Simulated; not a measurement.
A relaxation computed with an electronic-structure code, from input to last step.

```yaml
crystal:
  lattice:
    - [0.0, 4.0847762702, 4.0847762702]
    - [4.0847762702, 0.0, 4.0847762702]
    - [4.0847762702, 4.0847762702, 0.0]
  atoms:
    - { symbol: Ta, position: [0.625, 0.625, 0.625] }
    - { symbol: Ta, position: [0.125, 0.625, 0.625] }
    - { symbol: Ta, position: [0.625, 0.625, 0.125] }
    - { symbol: Ta, position: [0.625, 0.125, 0.625] }
    - { symbol: P, position: [0.5, 0.5, 0.5] }
    - { symbol: P, position: [0.75, 0.75, 0.75] }
basis:
  ecutwfc: 420
kpoints:
  mp_grid: { grid: [4, 4, 4] }
hamiltonian:
  xc: pbe
scf:
  occupations: { method: gaussian, width: 0.1 }
  lower_state_search: "off"
output:
  forces: true
  stress: true
  eigenvalues: true
relax:
  adjacent_minimum: "off"
  f_tol: 0.04
  max_steps: 70
  cell: { stress_tol: 0.4 }
```

```bash
dft run input.yaml --threads 1 --pin off --max-ram 2560MiB --backend cpu --events-out ev --progress --plain --runs-dir out
```

All numbers below come from DFT PBE, scalar-relativistic, plane waves, PAW.

Of 11 frames 10 are shown, positions in Å and forces in eV/Å; the SCF threshold varies from step to step. Steps run on the plane waves of an earlier cell, with a Pulay correction in the pressure. The basis is chosen afresh for the last frame, the zero of the energies, and at times for earlier ones too; energy and pressure step there, also at an unchanged geometry. Here that happened at step 8 (-101 meV/atom, 2.3 GPa); the frames before carry an error of that size.

```xyz
6
Lattice="0.0000 4.0848 4.0848 4.0848 0.0000 4.0848 4.0848 4.0848 0.0000" Properties=species:S:1:pos:R:3:forces:R:3 pbc="T T T" step=1 free_energy_over_end_meV_per_atom=5936.55 pressure_GPa=132.78
Ta    5.1060    5.1060    5.1060    0.0000    0.0000    0.0000
Ta    5.1060    3.0636    3.0636    0.0000    0.0000    0.0000
Ta    3.0636    3.0636    5.1060    0.0000    0.0000    0.0000
Ta    3.0636    5.1060    3.0636    0.0000    0.0000    0.0000
P     4.0848    4.0848    4.0848    0.0000    0.0000    0.0000
P     6.1272    6.1272    6.1272    0.0000    0.0000    0.0000
6
Lattice="0.0000 4.2839 4.2839 4.2839 0.0000 4.2839 4.2839 4.2839 0.0000" Properties=species:S:1:pos:R:3:forces:R:3 pbc="T T T" step=2 free_energy_over_end_meV_per_atom=3626.58 pressure_GPa=83.59
Ta    5.3549    5.3549    5.3549    0.0000    0.0000    0.0000
Ta    5.3549    3.2129    3.2129    0.0000    0.0000    0.0000
Ta    3.2129    3.2129    5.3549    0.0000    0.0000    0.0000
Ta    3.2129    5.3549    3.2129    0.0000    0.0000    0.0000
P     4.2839    4.2839    4.2839    0.0000    0.0000    0.0000
P     6.4259    6.4259    6.4259    0.0000    0.0000    0.0000
6
Lattice="0.0000 4.4830 4.4830 4.4830 0.0000 4.4830 4.4830 4.4830 0.0000" Properties=species:S:1:pos:R:3:forces:R:3 pbc="T T T" step=3 free_energy_over_end_meV_per_atom=2057.17 pressure_GPa=50.69
Ta    5.6038    5.6038    5.6038    0.0000    0.0000    0.0000
Ta    5.6038    3.3623    3.3623    0.0000    0.0000    0.0000
Ta    3.3623    3.3623    5.6038    0.0000    0.0000    0.0000
Ta    3.3623    5.6038    3.3623    0.0000    0.0000    0.0000
P     4.4830    4.4830    4.4830    0.0000    0.0000    0.0000
P     6.7246    6.7246    6.7246    0.0000    0.0000    0.0000
6
Lattice="0.0000 4.6822 4.6822 4.6822 0.0000 4.6822 4.6822 4.6822 0.0000" Properties=species:S:1:pos:R:3:forces:R:3 pbc="T T T" step=4 free_energy_over_end_meV_per_atom=1042.87 pressure_GPa=28.92
Ta    5.8527    5.8527    5.8527    0.0000    0.0000    0.0000
Ta    5.8527    3.5116    3.5116    0.0000    0.0000    0.0000
Ta    3.5116    3.5116    5.8527    0.0000    0.0000    0.0000
Ta    3.5116    5.8527    3.5116    0.0000    0.0000    0.0000
P     4.6822    4.6822    4.6822    0.0000    0.0000    0.0000
P     7.0233    7.0233    7.0233    0.0000    0.0000    0.0000
6
Lattice="0.0000 4.8864 4.8864 4.8864 0.0000 4.8864 4.8864 4.8864 0.0000" Properties=species:S:1:pos:R:3:forces:R:3 pbc="T T T" step=5 free_energy_over_end_meV_per_atom=433.34 pressure_GPa=14.16
Ta    6.1080    6.1080    6.1080    0.0000    0.0000    0.0000
Ta    6.1080    3.6648    3.6648    0.0000    0.0000    0.0000
Ta    3.6648    3.6648    6.1080    0.0000    0.0000    0.0000
Ta    3.6648    6.1080    3.6648    0.0000    0.0000    0.0000
P     4.8864    4.8864    4.8864    0.0000    0.0000    0.0000
P     7.3296    7.3296    7.3296    0.0000    0.0000    0.0000
6
Lattice="0.0000 5.2092 5.2092 5.2092 0.0000 5.2092 5.2092 5.2092 0.0000" Properties=species:S:1:pos:R:3:forces:R:3 pbc="T T T" step=7 free_energy_over_end_meV_per_atom=116.94 pressure_GPa=-0.15
Ta    6.5114    6.5114    6.5114    0.0000    0.0000    0.0000
Ta    6.5114    3.9069    3.9069    0.0000    0.0000    0.0000
Ta    3.9069    3.9069    6.5114    0.0000    0.0000    0.0000
Ta    3.9069    6.5114    3.9069    0.0000    0.0000    0.0000
P     5.2092    5.2092    5.2092    0.0000    0.0000    0.0000
P     7.8137    7.8137    7.8137    0.0000    0.0000    0.0000
6
Lattice="0.0000 5.2092 5.2092 5.2092 0.0000 5.2092 5.2092 5.2092 0.0000" Properties=species:S:1:pos:R:3:forces:R:3 pbc="T T T" step=8 free_energy_over_end_meV_per_atom=15.62 pressure_GPa=2.11
Ta    6.5114    6.5114    6.5114    0.0000    0.0000    0.0000
Ta    6.5114    3.9069    3.9069    0.0000    0.0000    0.0000
Ta    3.9069    3.9069    6.5114    0.0000    0.0000    0.0000
Ta    3.9069    6.5114    3.9069    0.0000    0.0000    0.0000
P     5.2092    5.2092    5.2092    0.0000    0.0000    0.0000
P     7.8137    7.8137    7.8137    0.0000    0.0000    0.0000
6
Lattice="0.0000 5.2750 5.2750 5.2750 0.0000 5.2750 5.2750 5.2750 0.0000" Properties=species:S:1:pos:R:3:forces:R:3 pbc="T T T" step=9 free_energy_over_end_meV_per_atom=1.33 pressure_GPa=0.52
Ta    6.5937    6.5937    6.5937    0.0000    0.0000    0.0000
Ta    6.5937    3.9562    3.9562    0.0000    0.0000    0.0000
Ta    3.9562    3.9562    6.5937    0.0000    0.0000    0.0000
Ta    3.9562    6.5937    3.9562    0.0000    0.0000    0.0000
P     5.2750    5.2750    5.2750    0.0000    0.0000    0.0000
P     7.9124    7.9124    7.9124    0.0000    0.0000    0.0000
6
Lattice="0.0000 5.2986 5.2986 5.2986 0.0000 5.2986 5.2986 5.2986 0.0000" Properties=species:S:1:pos:R:3:forces:R:3 pbc="T T T" step=10 free_energy_over_end_meV_per_atom=0.35 pressure_GPa=0.01
Ta    6.6232    6.6232    6.6232    0.0000    0.0000    0.0000
Ta    6.6232    3.9739    3.9739    0.0000    0.0000    0.0000
Ta    3.9739    3.9739    6.6232    0.0000    0.0000    0.0000
Ta    3.9739    6.6232    3.9739    0.0000    0.0000    0.0000
P     5.2986    5.2986    5.2986    0.0000    0.0000    0.0000
P     7.9478    7.9478    7.9478    0.0000    0.0000    0.0000
6
Lattice="0.0000 5.2986 5.2986 5.2986 0.0000 5.2986 5.2986 5.2986 0.0000" Properties=species:S:1:pos:R:3:forces:R:3 pbc="T T T" step=11 free_energy_over_end_meV_per_atom=0.00 pressure_GPa=0.01
Ta    6.6232    6.6232    6.6232    0.0000    0.0000    0.0000
Ta    6.6232    3.9739    3.9739    0.0000    0.0000    0.0000
Ta    3.9739    3.9739    6.6232    0.0000    0.0000    0.0000
Ta    3.9739    6.6232    3.9739    0.0000    0.0000    0.0000
P     5.2986    5.2986    5.2986    0.0000    0.0000    0.0000
P     7.9478    7.9478    7.9478    0.0000    0.0000    0.0000
```

The start puts this composition into another compound's structure type, which needn't suit it. The cell swells from 22.7 to 49.6 Å³ an atom, so the end can be far from any stable crystal. At the end the space group is Fd-3m (tolerance 0.05 Å).

The run took 55 s on 1 thread of Arm Neoverse V1 (shared host), peak memory 0.52 GiB.

The k mesh is coarse. Spin–orbit coupling is left out, which can shift energies with elements as heavy as these.